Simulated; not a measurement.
## In5Sb: a bulk modulus from differences

The cell was found from a proposed guess, not taken from experiment.

Method: DFT PBE, scalar-relativistic, plane waves, PAW. Settings of the last relaxation (6-atom cell): 420 eV, 10×10×2 k points, Gaussian smearing of 0.10 eV, no spin polarisation.

Space group P4/mmm (No. 123). a = 3.352 Å, b = 3.352 Å, c = 14.867 Å, α = 90.00°, β = 90.00°, γ = 90.00°
```csv
atom,site,symmetry,x,y,z
In,2h,4mm,0.5000,0.5000,0.1662
In,2g,4mm,0.0000,0.0000,0.3356
In,1d,4/mmm,0.5000,0.5000,0.5000
Sb,1a,4/mmm,0.0000,0.0000,0.0000
```

The cell was set to several volumes, with shape and atoms relaxed at each where symmetry leaves them free. Pressure is positive in compression, and energies count from the lowest row. No row has a gap on its mesh.

| row | V (Å³/atom) | P (GPa) | ΔE (meV/atom) |
| --- | --- | --- | --- |
| 1 | 24.498 | 6.55 | 59.4 |
| 2 | 25.333 | ? | ? |
| 3 | 26.168 | 2.65 | 12.6 |
| 4 | 27.004 | 1.18 | 2.8 |
| 5 | 27.839 | -0.03 | 0.0 |
| 6 | 28.674 | -1.01 | 2.9 |
| 7 | 29.509 | -1.82 | 10.3 |
| 8 | 30.623 | -2.65 | 26.0 |

**Question.** Find B = −V·ΔP/ΔV from rows 4 and 6 and from rows 1 and 3, and from the two its slope B′ and its value B0 at zero pressure.

**Answer.** Rows 4 and 6 give −(27.004 + 28.674)/2 × (-1.01 − (1.18))/(28.674 − 27.004) = 36.5 GPa at a mean pressure of 0.08 GPa. Rows 1 and 3 give −(24.498 + 26.168)/2 × (2.65 − (6.55))/(26.168 − 24.498) = 59.2 GPa at a mean pressure of 4.60 GPa. So B′ = (59.2 − 36.5)/(4.60 − (0.08)) = 5.02 and B0 = 36.5 − 5.02 × (0.08) = 36.1 GPa. A third-order Birch–Murnaghan fit to all the energies gives B0 = 36.3 GPa and B′ = 5.7.

**Question.** Estimate the pressure and energy of row 2.

**Answer.** From row 5, V0 = 27.839 × (1 + (-0.03)/36.1) = 27.816 Å³/atom. Murnaghan's form P = (B0/B′)·[(V0/V)^B′ − 1] gives (36.1/5.02) × [(27.816/25.333)^5.02 − 1] = 4.31 GPa; the computed pressure is 4.42 GPa, so the estimate is off by -0.11 GPa. The work of compression from row 3, with the mean of the two pressures, gives ΔE = 12.6 + (4.31 + 2.65)/2 × (26.168 − 25.333)/160.2 × 1000 = 30.7 meV/atom (1 eV/Å³ = 160.2 GPa); the computed value is 30.9 meV/atom.

Spin–orbit coupling, which can matter for Sb, is left out. All volumes keep the k mesh of the relaxed cell. A later test with randomly moved atoms ended 5 meV/atom lower on a coarse mesh, in P-1 at a loose tolerance, which is no clear verdict on its stability.

In5Sb comes out as a soft metal that stiffens markedly under compression: B rises from 36.5 to 59.2 GPa between the two intervals, while under tension the pressure changes ever more slowly with volume. The atomic positions amount to tetragonal indium with every sixth layer replaced by Sb, so the softness probably reflects indium-like bonding by diffuse s and p electrons rather than the directed tetrahedral bonds of semiconducting InSb. Squeezing the cell raises the electrons' kinetic energy and the overlap repulsion faster than the attraction grows, which makes the energy curve steeper on the compressed side.

The two values of B′ needn't conflict. The difference method averages the slope over a finite pressure range, whereas the fit gives it at zero pressure, and the slope normally falls as pressure rises. B0 is much less sensitive to this choice. A positive bulk modulus shows resistance to uniform volume change only, and leaves open whether the compound would separate into indium and InSb.

Wall-clock times with 6 atoms in the input, where recorded: PBE cell relaxation (2 runs), 12 to 46 s each; PBE fixed-volume relaxation (7 runs), 26 to 46 s each. They ran on one thread of Intel Xeon 6975P-C (Granite Rapids). Launch command: `dft run input.yaml --threads 1 --pin off --max-ram 2560MiB --backend cpu --events-out ev --progress --plain --runs-dir out`. This isn't a like-for-like benchmark. The hosts were shared, so the times are rough. The program was a development build.
